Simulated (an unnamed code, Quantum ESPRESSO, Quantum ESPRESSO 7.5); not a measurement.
## black phosphorene, 1 layer: response to a perpendicular field

How does black phosphorene, 1 layer respond to a gate-like field without added charge?

Main program and level: Quantum ESPRESSO 7.5; plane-wave DFT, vdW-DF-cx, GBRV ultrasoft pseudopotentials made under PBE (geometry and cross-check by the unnamed code with PAW datasets; geometry under PBE).

### 1. The structure

The cell holds 4 atoms: 4 P. Its edges and angles: a = 4.620 Å, b = 3.300 Å, c = 19.240 Å, α = 90.0°, β = 90.0°, γ = 90.0°. It derives from P. Vacuum lies along c.

### 2. Geometry from the unnamed code

A relaxation in the unnamed code fixes the structure of this slab for the runs on it.

input.yaml reads:

```yaml
crystal:
  lattice:
    - [4.62, 0.0, 0.0]
    - [0.0, 3.3, 0.0]
    - [0.0, 0.0, 19.24]
  atoms:
    - { symbol: P, position: [0.09, 0.0, 0.4417879418] }
    - { symbol: P, position: [0.41, 0.5, 0.446985447] }
    - { symbol: P, position: [0.91, 0.0, 0.5582120582] }
    - { symbol: P, position: [0.59, 0.5, 0.553014553] }
kpoints:
  mp_grid: { grid: [8, 8, 1] }
hamiltonian:
  xc: pbe
scf:
  occupations: { method: fermi_dirac, width: 0.05 }
  convergence: { dr2_threshold: 1.0e-08 }
efield:
  axis: 3
  dipole_correction: true
  ramp_position: 0.97
  ramp_width: 0.04
relax:
  f_tol: 0.01
  cell: { fix: [c, alpha, beta] }
output:
  write_potential: true
  write_density: true
  volumetric_format: npy
```

The run is started by

```bash
$ dft run input.yaml --threads 2 --pin off --max-ram 4096MiB --backend cpu --events-out ev --progress --plain --runs-dir out
```

Numbers of over 12 decimals in the logs are rounded to 6 here.

Log:

```text
Warning: relax.cell: scf.convergence.dr2_threshold = 1e-8 eV is looser than the 4e-10 eV advised for a relaxation that steers and ends on the stress (1e-10 eV for each atom of the cell: 4). What an SCF threshold leaves in a stress goes as its square root, and in the free energy as the threshold itself, and one threshold admits the most on a small cell: [figures from the program's tests cut] Set scf.convergence.dr2_threshold to 4e-10 eV or tighter. The threshold is an SCF's pass mark: one that does not reach it within its budget of iterations ends unconverged, or closes short of it on a stop that the run arms, and scf.convergence.dr2_threshold's page says what that costs each kind of run
Engine: dft, aarch64-unknown-linux-gnu
Pseudopotentials: kind: paw
Pseudopotential: P, paw, valence charge 5, recommended cutoff 420 eV (normal), P.paw
Functional definition: PBE
  parameter kappa = 0.804
  parameter beta = 0.066725
  exchange = pbe_x(kappa = kappa, mu = beta*pi^2/3)
  correlation = pbe_c(beta = beta)
Crystal: 4 atoms, lattice volume = 293.333 Å³
Basis set: ecut = 420 eV, 5785 PW (Γ), exchange–correlation on 64×48×270 points (8 copies of the dense FFT grid, shifted against one another)
Bands: 14, of which v1, the nominal top of the filled ones, is band 10 counted from 1 (9 counted from 0)
Symmetry: 2 space group operations
k-points: 25 of 64 (time reversal used)
Non-local potential: P, projectors of the file, l = 0: 2, l = 1: 2, l = 2: 2
PAW form: soft (Blöchl's): semilocal exchange-correlation on the pseudo side does not see the compensation charge
PAW one-centre angular grid: P, 110 points (default); XC on 64 Gauss nodes
Initial density: superposition of atomic densities (neutral atoms: chi_scale 0, normalization atom), corrected by the library's trained network
Initial wavefunctions: pseudopotential atomic-orbital guess
Functional: x = pbe(κ = 0.804, μ = 0.219515), c = pbe(β = 0.066725)
SCF iter   1: F=—  HF=-3022.554012 eV  |F-HF|=—  |Δ(HF+E_count)|=         —  Δρ=1.38e-3  dr2=8.83e-3  ethr=1.77e-3  p=-0.000 e·Å  D=-7.02e-5 V/Å  ΔV_dip=0.00 eV  dr2_dipole=6.62e-8  V_vac-E_F(+/−)=4.48/4.48 eV  ⟨swp⟩=10.1  Hψ=3193  notcnv=0
efield: sawtooth ramp at fractional position 0.9700 (set: `efield.ramp_position`, or a place that a band, a saddle search or an elastic batch's reference lends), width 0.0400; the density the first Hamiltonian is built on has a dipole p = -0.000 e·Å; the dipole correction subtracts the counter field D = -7.02e-5 V/Å, which shifts the + side's vacuum level by +0.00 eV against the − side's; the planar-averaged density in the ramp window peaks in size at 1.1e-5 e/Å³
preconditioner: auto → Resta (q_TF=auto, 1.744 Å⁻¹)  ε∞=2.2  [insulator: Δε(μ)=0.638 eV  Ē_g=8.704 eV  σ=0.050 eV  W_gap=1.00  n_scr=24 (ndim 8)  ℏωp=9.7 eV  f_vac=0.663  D(μ)=0.00/eV (n_scr^D=0)  ε∞_Penn≈2.2  vacuum switching on, ρ_ref=5.5e-3 e/Å³]
SCF iter   2: F=—  HF=-3022.552521 eV  |F-HF|=—  |Δ(HF+E_count)|=   1.49e-3  Δρ=5.98e-4  dr2=8.25e-4  ethr=4.41e-5  p=0.000 e·Å  D=1.54e-5 V/Å  ΔV_dip=-0.00 eV  dr2_dipole=1.05e-7  V_vac-E_F(+/−)=4.56/4.56 eV  ⟨swp⟩=2.4  Hψ=849  notcnv=0
SCF iter   3: F=—  HF=-3022.552600 eV  |F-HF|=—  |Δ(HF+E_count)|=   7.86e-5  Δρ=2.23e-4  dr2=1.30e-4  ethr=4.13e-6  p=-0.000 e·Å  D=-9.11e-5 V/Å  ΔV_dip=0.00 eV  dr2_dipole=5.53e-7  V_vac-E_F(+/−)=4.60/4.60 eV  ⟨swp⟩=2.4  Hψ=554  notcnv=0
SCF iter   4: F=—  HF=-3022.552670 eV  |F-HF|=—  |Δ(HF+E_count)|=   6.99e-5  Δρ=4.60e-5  dr2=2.58e-5  ethr=6.48e-7  p=0.000 e·Å  D=2.70e-4 V/Å  ΔV_dip=-0.01 eV  dr2_dipole=5.41e-6  V_vac-E_F(+/−)=4.62/4.62 eV  ⟨swp⟩=2.6  Hψ=614  notcnv=0
SCF iter   5: F=—  HF=-3022.552667 eV  |F-HF|=—  |Δ(HF+E_count)|=   2.98e-6  Δρ=3.33e-5  dr2=2.34e-5  ethr=1.29e-7  p=-0.000 e·Å  D=-2.79e-4 V/Å  ΔV_dip=0.01 eV  dr2_dipole=5.68e-6  V_vac-E_F(+/−)=4.62/4.62 eV  ⟨swp⟩=2.5  Hψ=510  notcnv=0
SCF iter   6: F=—  HF=-3022.552667 eV  |F-HF|=—  |Δ(HF+E_count)|=   3.83e-7  Δρ=1.50e-5  dr2=3.94e-6  ethr=1.17e-7  p=-0.000 e·Å  D=-1.05e-4 V/Å  ΔV_dip=0.00 eV  dr2_dipole=9.14e-7  V_vac-E_F(+/−)=4.62/4.62 eV  ⟨swp⟩=1.7  Hψ=373  notcnv=0
SCF iter   7: F=—  HF=-3022.552693 eV  |F-HF|=—  |Δ(HF+E_count)|=   2.60e-5  Δρ=3.59e-6  dr2=1.32e-7  ethr=1.97e-8  p=-0.000 e·Å  D=-1.55e-5 V/Å  ΔV_dip=0.00 eV  dr2_dipole=2.01e-8  V_vac-E_F(+/−)=4.62/4.62 eV  ⟨swp⟩=2.1  Hψ=430  notcnv=0
SCF iter   8: F=-3022.552693 eV  HF=-3022.552693 eV  |F-HF|=5.06e-10  |Δ(HF+E_count)|=   1.57e-8  Δρ=9.85e-7  dr2=3.11e-9  ethr=5.00e-11  p=0.000 e·Å  D=2.66e-7 V/Å  ΔV_dip=-0.00 eV  dr2_dipole=6.11e-12  V_vac-E_F(+/−)=4.62/4.62 eV  ⟨swp⟩=9.5  Hψ=2983  notcnv=0
SCF 1 converged in 8 iterations: F = -3022.552693 eV  dr2 = 3.11e-9
  greatest PAW one-centre occupation: 0.815 electrons in one spin orbital (limit 2), on the P atom at site 0 (counted from 0), in its partial waves of l = 0
relax step   1: F+E_penalty+E_count = -3022.55269341 eV  Δ(F+E_penalty+E_count) = +0.000e0 eV  max|allowed force component| = 1.017e0 eV/Å  Δτ_max = 0.0000 Å  P = -0.072 GPa  Ω = 293.333 Å³  fix = [c, alpha, beta]  reactions: c -0.320 GPa; beta +0.092 GPa/rad  (8 SCF iters, accepted)
Crystal: 4 atoms, lattice volume = 295.036 Å³
Basis set: ecut = 420 eV, 5793 PW (Γ), exchange–correlation on 64×48×270 points (8 copies of the dense FFT grid, shifted against one another)
Initial density: handed on by an earlier stage of this run
Initial wavefunctions: those handed on with the density
iter 1 solved again at ethr=4.25e-4 eV; its pass at ethr=3.10e-3 eV (dr2=8.51e-2 eV) is discarded
SCF iter   1: F=—  HF=-3022.591683 eV  |F-HF|=—  |Δ(HF+E_count)|=         —  Δρ=5.04e-3  dr2=8.42e-2  ethr=4.25e-4  p=0.000 e·Å  D=5.17e-7 V/Å  ΔV_dip=-0.00 eV  dr2_dipole=3.27e-12  V_vac-E_F(+/−)=4.63/4.63 eV  ⟨swp⟩=1.8  Hψ=3524  notcnv=0
efield: sawtooth ramp at fractional position 0.9700 (set: `efield.ramp_position`, or a place that a band, a saddle search or an elastic batch's reference lends), width 0.0400; the density the first Hamiltonian is built on has a dipole p = 0.000 e·Å; the dipole correction subtracts the counter field D = 5.17e-7 V/Å, which shifts the + side's vacuum level by -0.00 eV against the − side's; the planar-averaged density in the ramp window peaks in size at 2.5e-7 e/Å³
preconditioner: auto → Resta (q_TF=auto, 1.742 Å⁻¹)  ε∞=2.2  [insulator: Δε(μ)=0.710 eV  Ē_g=8.728 eV  σ=0.050 eV  W_gap=1.00  n_scr=24 (ndim 8)  ℏωp=9.7 eV  f_vac=0.661  D(μ)=0.00/eV (n_scr^D=0)  ε∞_Penn≈2.2  vacuum switching on, ρ_ref=5.5e-3 e/Å³]
[...]
SCF iter   6: F=—  HF=-3022.650527 eV  |F-HF|=—  |Δ(HF+E_count)|=   2.56e-5  Δρ=1.00e-5  dr2=2.28e-6  ethr=8.62e-9  p=0.000 e·Å  D=9.01e-5 V/Å  ΔV_dip=-0.00 eV  dr2_dipole=5.42e-7  V_vac-E_F(+/−)=4.59/4.59 eV  ⟨swp⟩=2.8  Hψ=599  notcnv=0
SCF iter   7: F=—  HF=-3022.650527 eV  |F-HF|=—  |Δ(HF+E_count)|=   2.41e-7  Δρ=3.90e-6  dr2=2.13e-7  ethr=8.62e-9  p=-0.000 e·Å  D=-2.44e-5 V/Å  ΔV_dip=0.00 eV  dr2_dipole=4.09e-8  V_vac-E_F(+/−)=4.59/4.59 eV  ⟨swp⟩=2.0  Hψ=430  notcnv=0
SCF iter   8: F=-3022.650527 eV  HF=-3022.650527 eV  |F-HF|=2.04e-9  |Δ(HF+E_count)|=   1.64e-8  Δρ=1.22e-6  dr2=5.56e-9  ethr=5.00e-11  p=-0.000 e·Å  D=-2.38e-6 V/Å  ΔV_dip=0.00 eV  dr2_dipole=5.19e-10  V_vac-E_F(+/−)=4.59/4.59 eV  ⟨swp⟩=9.8  Hψ=2983  notcnv=0
SCF 3 converged in 8 iterations: F = -3022.650527 eV  dr2 = 5.56e-9
  greatest PAW one-centre occupation: 0.810 electrons in one spin orbital (limit 2), on the P atom at site 0 (counted from 0), in its partial waves of l = 0
relax step   3: F+E_penalty+E_count = -3022.65052670 eV  Δ(F+E_penalty+E_count) = -8.622e-2 eV  max|allowed force component| = 1.363e-1 eV/Å  Δτ_max = 0.0771 Å  P = +0.006 GPa  Ω = 293.945 Å³  energy of the carried Pulay correction = -2.055e-5 eV  fix = [c, alpha, beta]  reactions: c -0.042 GPa; beta -0.184 GPa/rad  (8 SCF iters, accepted)
[...]
relax step   4: F+E_penalty+E_count = -3022.65448927 eV  Δ(F+E_penalty+E_count) = -3.963e-3 eV  max|allowed force component| = 5.793e-3 eV/Å  Δτ_max = 0.0175 Å  P = +0.005 GPa  Ω = 294.100 Å³  energy of the carried Pulay correction = -2.574e-5 eV  fix = [c, alpha, beta]  reactions: c +0.003 GPa; beta +0.003 GPa/rad  (7 SCF iters, accepted)
Initial wavefunctions: pseudopotential atomic-orbital guess (no wavefunctions were taken with the density)
iter 1 solved again at ethr=2.51e-6 eV; its pass at ethr=3.10e-3 eV (dr2=5.02e-4 eV) is discarded
SCF iter   1: F=—  HF=-3022.654500 eV  |F-HF|=—  |Δ(HF+E_count)|=         —  Δρ=1.54e-6  dr2=3.18e-9  ethr=2.51e-6  p=0.000 e·Å  D=2.02e-6 V/Å  ΔV_dip=-0.00 eV  dr2_dipole=2.88e-10  V_vac-E_F(+/−)=4.59/4.59 eV  ⟨swp⟩=3.2  Hψ=4151  notcnv=0
efield: sawtooth ramp at fractional position 0.9700 (set: `efield.ramp_position`, or a place that a band, a saddle search or an elastic batch's reference lends), width 0.0400; the density the first Hamiltonian is built on has a dipole p = 0.000 e·Å; the dipole correction subtracts the counter field D = 2.02e-6 V/Å, which shifts the + side's vacuum level by -0.00 eV against the − side's; the planar-averaged density in the ramp window peaks in size at 1.2e-7 e/Å³
eigensolver tolerance schedule: the retry pair's looser diagonalisation over-reported the residual by 158056.28 of it (diagonalisation noise at an unbounded share of the residual, at the tolerance the schedule requests for it); recorded, not acted on — ethr = c·dr2/N_el stays at c = 1.0e-1
preconditioner: auto → Resta (q_TF=auto, 1.743 Å⁻¹)  ε∞=2.2  [insulator: Δε(μ)=0.901 eV  Ē_g=8.754 eV  σ=0.050 eV  W_gap=1.00  n_scr=24 (ndim 8)  ℏωp=9.7 eV  f_vac=0.661  D(μ)=0.00/eV (n_scr^D=0)  ε∞_Penn≈2.2  vacuum switching on, ρ_ref=5.6e-3 e/Å³]
SCF iter   2: F=—  HF=-3022.654512 eV  |F-HF|=—  |Δ(HF+E_count)|=   1.21e-5  Δρ=9.63e-7  dr2=3.49e-9  ethr=1.59e-11  p=-0.000 e·Å  D=-2.33e-6 V/Å  ΔV_dip=0.00 eV  dr2_dipole=3.92e-10  V_vac-E_F(+/−)=4.59/4.59 eV  ⟨swp⟩=15.8  Hψ=3741  notcnv=0
SCF iter   3: F=-3022.654513 eV  HF=-3022.654513 eV  |F-HF|=5.96e-7  |Δ(HF+E_count)|=   3.93e-7  Δρ=6.36e-7  dr2=6.60e-10  ethr=1.59e-11  p=0.000 e·Å  D=7.11e-7 V/Å  ΔV_dip=-0.00 eV  dr2_dipole=2.27e-11  V_vac-E_F(+/−)=4.59/4.59 eV  ⟨swp⟩=7.5  Hψ=2271  notcnv=0
SCF 5 converged in 3 iterations: F = -3022.654513 eV  dr2 = 6.60e-10
relax step   5: F+E_penalty+E_count = -3022.65451348 eV  Δ(F+E_penalty+E_count) = -2.421e-5 eV  max|allowed force component| = 5.783e-3 eV/Å  Δτ_max = 0.0000 Å  P = +0.006 GPa  Ω = 294.100 Å³  fix = [c, alpha, beta]  reactions: c +0.002 GPa; beta +0.003 GPa/rad  stress off target by 1.25e-2 GPa on what of the cell is left free  SCF on the basis re-selected at this cell (its energy is not comparable with the rows above)  (3 SCF iters)
basis re-selected at this cell: Δ(F+E_penalty+E_count) = -2.421e-5 eV, ΔP = +0.000 GPa vs the last step (what re-selecting the basis moved, of the pressure what is left beyond the Pulay correction that the steps carried, after the strain that the cell walked since its last selection, with what the two solves' SCF thresholds leave and, on support functions, any second-order correction that the steps lacked; it is no m [...]
WARN: The input density's exchange-correlation potential varies sharply where the density is thin. Do not read a vacuum level from v_tot or v_xc, or from such a field of the output density. On a cell that repeats whose density bears no net charge and no dipole along the vacuum's axis use v_es (v_loc + v_h of the components); under efield.dipole_correction with no amplitude use v_es + v_field, which holds any external [...]
SCF converged after 3 iterations
Free energy (F): -3022.654513 eV
Harris-Foulkes:  -3022.654513 eV  (|F-HF|=5.96e-7)
Internal energy: -3022.654508 eV  (E = F + TS)
E sigma→0 (E₀):  -3022.654511 eV
Entropy (-TS):   -0.000005 eV (-0.001 meV/atom)
Fermi energy:    -1.446098 eV
Dipole field:    D = -0.000005 V/Å  (p = -0.000007 e·Å, saw-weighted, corrected)
Work function:   Φ+ = 4.5875 eV   Φ− = 4.5875 eV
Levels:          The Fermi level and band energies are counted from a zero that moves with the ramp; work functions are not
--- Per-component energies (eV) ---
  E_band       = -160.559286
  E_kinetic    = 278.567058
  E_local      = -4937.724864  (includes V_loc(G=0)·N_el)
  E_nonlocal   = 135.534931
  E_hartree    = 2316.893093
  E_xc         = -244.210508
  E_vxc        = -240.625601  (∫ρ·V_xc dr)
  E_paw        = -2277.292849  (= ΣΔE_a)
  E_vpaw       = -30.096452  (= ΣTr[D̂ρ^β])
  E_aug_tail   = 0.000013  (compensation charges beyond the density's cutoff)
  E_efield     = 0.000000  (sawtooth field / dipole correction)
  E_vefield    = 0.000018  (∫n·V_field dr)
  E_ewald      = 1705.578619
  E_smearing   = -0.000005  (= −TS)
  E_closure    = 0.000000  (closes the sum)
  Σ components = -3022.654513   (vs F -3022.654513, Δ=0.00e0)
--- Forces (eV/Å), atoms counted from 1 ---
  atom   1  P     -0.00330577    -0.00000000    -0.00152650
  atom   2  P      0.00578336     0.00000000    -0.00074300
  atom   3  P      0.00329516     0.00000000     0.00152747
  atom   4  P     -0.00577262    -0.00000000     0.00074383
  max |Σ_I F_I| component: 1.79e-6 eV/Å
--- Stress (GPa, compression-positive) ---
        0.002169      -0.000000      -0.002838
       -0.000000       0.012456       0.000000
       -0.002838       0.000000       0.002480
  P = ⅓ Tr σ = 0.0057 GPa (0.057 kbar)
--- Band table (eV; the first three rows and the last of 25) ---
  k-point 0: bands = [... 6 lower, -5.2182, -3.6477, -3.5507, -1.9083, -1.0074, -0.2719, 0.7435, 1.3879]
  k-point 1: bands = [... 6 lower, -6.1332, -4.5302, -3.4861, -1.9587, -0.8353, 0.4989, 1.1618, 1.9851]
  k-point 2: bands = [... 6 lower, -5.7505, -5.0062, -3.4982, -2.3202, -0.6314, -0.3500, 1.4587, 1.5898]
  k-point 24: bands = [... 6 lower, -6.4502, -6.4497, -3.0060, -3.0049, 0.4644, 0.4664, 1.8914, 1.8919]
--- Relaxed structure (4 steps of the walk, 4 accepted, 1 SCFs on fresh bases) ---
  F+E_penalty+E_count = -3022.65451348 eV   max|allowed force component| = 5.783e-3 eV/Å   (the final SCF, on the basis selected at the relaxed cell)
  cell:  # Å, volume = 294.0999 Å³
    - [4.628921, -1.3403190384034112e-18, 0]
    - [-9.573707417167221e-19, 3.302251, 0]
    - [0, 0, 19.24]
  atoms:
    - { symbol: P, position: [0.089011, 1.5364377300667201e-19, 0.445255] }
    - { symbol: P, position: [0.410893, 0.500000, 0.445253] }
    - { symbol: P, position: [0.910989, -1.5365596780909176e-19, 0.554745] }
    - { symbol: P, position: [0.589107, 0.500000, 0.554747] }
```

Elapsed: 20 s, on 2 threads of Arm Neoverse V2, shared host; peak memory 0.45 GiB; 39 s of CPU time.

The steps of the relaxation:

```csv
step,energy less that of the first step (eV),largest force component (eV/Å),pressure (GPa),volume (Å³)
1,0.0000,1.0166,-0.07,293.33
2,-0.0116,0.5662,-0.05,295.04
3,-0.0978,0.1363,0.01,293.95
4,-0.1018,0.0058,0.01,294.10
5*,-0.1018,0.0058,0.01,294.10
```

Relaxation steps marked * repeat the geometry before them on a plane-wave basis chosen anew for their cell, so energy and pressure can jump there.

```csv
cell as run,before,after,change
a (Å),4.620,4.629,+0.2 %
b (Å),3.300,3.302,+0.1 %
```

The atoms that moved most (Å, along periodic axes as changes of fractional coordinates times the final cell, across vacuum about the mean position):

```csv
atom,dx,dy,dz,length
P3,0.005,0.000,-0.067,0.067
P1,-0.005,0.000,0.067,0.067
P4,-0.004,0.000,0.033,0.034
P2,0.004,0.000,-0.033,0.034
```

Final coordinates:

```xyz
4
Lattice="4.6289 0.0000 0.0000 0.0000 3.3023 0.0000 0.0000 0.0000 19.2400" Properties=species:S:1:pos:R:3
P     0.4120    0.0000    8.5667
P     1.9020    1.6511    8.5667
P     4.2169    0.0000   10.6733
P     2.7269    1.6511   10.6733
```

This step gave:

- free energy: -3022.6545 eV
- Fermi energy: -1.446 eV
- gap by band count: 0.9009 eV
- symmetry operations: 2
- dipole along the normal: -7.43e-6 e·Å
- vacuum level at the upper face over a Fermi level inside the gap: 4.588 eV
- vacuum level at the lower face over a Fermi level inside the gap: 4.587 eV

[end of part 1 of 7]

[Logs are printed without paths, hosts, clocks, repeated set-up lines and the standing remarks that a program may print on its own settings, such as how far it seeks lower states.]

[Hosts, paths, dates, database ids (printed as entryN), source tags and the programs' standing remarks are cut or masked in the printed files.]

[Maps of the electrostatic potential energy from the unnamed code leave out the sawtooth potential of an applied field or a dipole correction, so their vacuum need not be flat; planar profiles and work functions include it.]
